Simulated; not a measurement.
Method: DFT PBE, scalar-relativistic, plane waves, PAW. All cells share a 420 eV cutoff and Γ-centred k meshes spaced at most about 0.3 Å⁻¹ (about 0.25 or finer for metals, 2π included). No spin polarisation in the final relaxations.

Temperature and zero-point effects are left out.

Compare these two cells of SrPd₂, each relaxed at this level.

A.

```xyz
3
Lattice="5.5053 0.0000 0.0000 0.0000 5.5053 0.0000 0.0000 0.0000 3.0609" Properties=species:S:1:pos:R:3 pbc="T T T"
Sr    2.7526    2.7526    1.5305
Pd    0.0000    2.7526    1.5305
Pd    2.7526    0.0000    1.5305
```

B.

```xyz
3
Lattice="4.4580 0.0000 0.0000 -2.2290 3.8608 0.0000 0.0000 0.0000 4.2226" Properties=species:S:1:pos:R:3 pbc="T T T"
Sr    0.0000    0.0000    0.0000
Pd    2.2290    1.2869    2.1113
Pd    0.0000    2.5738    2.1113
```

Question: Which is lower in energy, and by how much?

Answer: B is lower, by 1.24 eV/atom. A has space group P4/mmm (No. 123), 30.9 Å³/atom and no gap on its mesh; B has the AlB2 type, space group P6/mmm (No. 191), 24.2 Å³/atom and no gap. Counting all near atoms (those within 1.25 times the shortest distance at each site; a plus sign parts nearer from farther groups), A has Sr 4+2, Pd 2+2 and B has Sr 12, Pd 3. The denser one is the lower, and pressure would at first widen the difference. Both come from invented guesses. The part of the Crystallography Open Database at hand lists SrPd2 in space group No. 227, which no cell shown has.

Cells relaxed within their symmetry can be saddle points.

Of two of the runs behind this (PBE cell relaxation; inputs of 3 atoms), the shorter took 66 s of wall time and the longer 84 s, on one thread of Intel Xeon Platinum 8259CL (Skylake/Cascade Lake). Launch command: `dft run input.yaml --threads 1 --pin off --max-ram 2560MiB --backend cpu --events-out ev --progress --plain --runs-dir out`. The hosts were shared, and the program was a development build.
